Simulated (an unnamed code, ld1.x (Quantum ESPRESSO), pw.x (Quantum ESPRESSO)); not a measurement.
# Cr (Z = 24): does the TM potential hold in the solid?

* Element: Cr (Z = 24)
* Generator: ld1.x (Quantum ESPRESSO) 7.5
* Type: norm-conserving Troullier–Martins (Kleinman–Bylander form)
* Functional: PBE
* Relativity: scalar-relativistic
* Frozen core: [Ar]
* Valence charge: 6
* Reference configuration: 3d5 4s1 4p0
* Partial waves: 4s (bound): rc 3.05 bohr; 4p (bound, empty): rc 3.15 bohr; 3d (bound): rc 1.85 bohr
* Local potential: all-electron potential smoothed inside 1.28 bohr (lloc = -1)
* Core correction: Bessel-smoothed model core inside 1.30 bohr

Atomic tests: cutoffs needed: 70 Ry and 90 Ry (the cutoffs (Ry, on a coarse ladder) from which the occupation-weighted sum of valence levels, in a spherical-Bessel basis at the reference potential, stays within 10 and 1 mRy of its value at 400 Ry); ghost test: ghost state, extra bound levels that the all-electron valence spectrum of the same l lacks: s at -69.9 eV; a true bound ghost makes a file unfit for plane-wave use (spherical-Bessel basis up to 400 Ry, 20 bohr box); configuration tests: 2 of 7 tests not solved or not reliable.

Crystal test: fcc Cr in pw.x 7.5, no spin, 15³ k-points, Fermi–Dirac smearing 0.01 Ry, cutoffs 110/440 Ry. The lattice is a test structure that the element need not adopt, and mesh and smearing are coarse. Spin polarisation and strong correlation are left out, which matters for this element.

pw.x input:

```
&control
  calculation='scf', prefix='x', pseudo_dir='./', outdir='./tmp', tstress=.true., disk_io='none'
/
&system
  ibrav=0, nat=1, ntyp=1, ecutwfc=110, ecutrho=440, nbnd=10,
  occupations='smearing', smearing='fd', degauss=0.01
/
&electrons
  conv_thr=1e-09, mixing_beta=0.4, electron_maxstep=70
/
ATOMIC_SPECIES
Cr 1.0 Cr.UPF
CELL_PARAMETERS angstrom
  0.00000000 1.81444144 1.81444144
  1.81444144 0.00000000 1.81444144
  1.81444144 1.81444144 0.00000000
ATOMIC_POSITIONS crystal
Cr 0.0000 0.0000 0.0000
K_POINTS automatic
15 15 15 0 0 0
```

```bash
pw.x < Cr.scf.in > Cr.scf.out
```

Task: How does the run end?

Result: It converges; the pressure is 75.24 GPa against -0.53 GPa from all-electron LAPW. The largest radius (3.15 bohr) exceeds half the bond length (2.42 bohr), so the spheres overlap, which is one possible source of error among others. This is a poor potential for the solid. Note: ghost state, extra bound levels that the all-electron valence spectrum of the same l lacks: s at -69.9 eV. A true bound ghost makes a file unfit for plane-wave use. Atomic configuration tests: 2 of 7 tests not solved or not reliable. The logarithmic derivative shows an extra or strongly shifted pseudo pole above the reference energy (p near 0.14 Ry). The log shows:

```
     scf convergence threshold =      1.0E-09
     Exchange-correlation= PBE
     number of k points=   120  Fermi-Dirac smearing, width (Ry)=  0.0100
     iteration #  1     ecut=   110.00 Ry     beta= 0.40
     total energy              =     -45.03037307 Ry
     estimated scf accuracy    <       2.18121281 Ry
     iteration #  2     ecut=   110.00 Ry     beta= 0.40
     total energy              =     -44.66022429 Ry
     estimated scf accuracy    <       0.62879566 Ry
     iteration #  3     ecut=   110.00 Ry     beta= 0.40
     total energy              =     -44.68866244 Ry
     estimated scf accuracy    <       0.01778272 Ry
     iteration #  4     ecut=   110.00 Ry     beta= 0.40
     total energy              =     -44.68940589 Ry
     estimated scf accuracy    <       0.00106102 Ry
     [... 6 iterations left out ...]
     iteration # 11     ecut=   110.00 Ry     beta= 0.40
     total energy              =     -44.68965792 Ry
     estimated scf accuracy    <          5.8E-09 Ry
     iteration # 12     ecut=   110.00 Ry     beta= 0.40
     total energy              =     -44.68965792 Ry
     estimated scf accuracy    <          1.6E-09 Ry
     iteration # 13     ecut=   110.00 Ry     beta= 0.40
     total energy              =     -44.68965792 Ry
     estimated scf accuracy    <          1.3E-09 Ry
     iteration # 14     ecut=   110.00 Ry     beta= 0.40
     the Fermi energy is    13.8415 ev
!    total energy              =     -44.68965792 Ry
     estimated scf accuracy    <          8.3E-10 Ry
     smearing contrib. (-TS)   =      -0.00418013 Ry
     The total energy is F=E-TS. E is the sum of the following terms:
     one-electron contribution =       0.58685387 Ry
     hartree contribution      =       4.63827579 Ry
     xc contribution           =     -25.84166784 Ry
     ewald contribution        =     -24.06893961 Ry
     convergence has been achieved in  14 iterations
          total   stress  (Ry/bohr**3)                   (kbar)     P=      752.38
     Message from routine punch:
     Nothing written, as per user request (disk_io='none')
```

Time and hardware: one of the runs behind this took 1.1 s of wall time on one thread of Arm Neoverse V2. The machine was shared with other jobs.
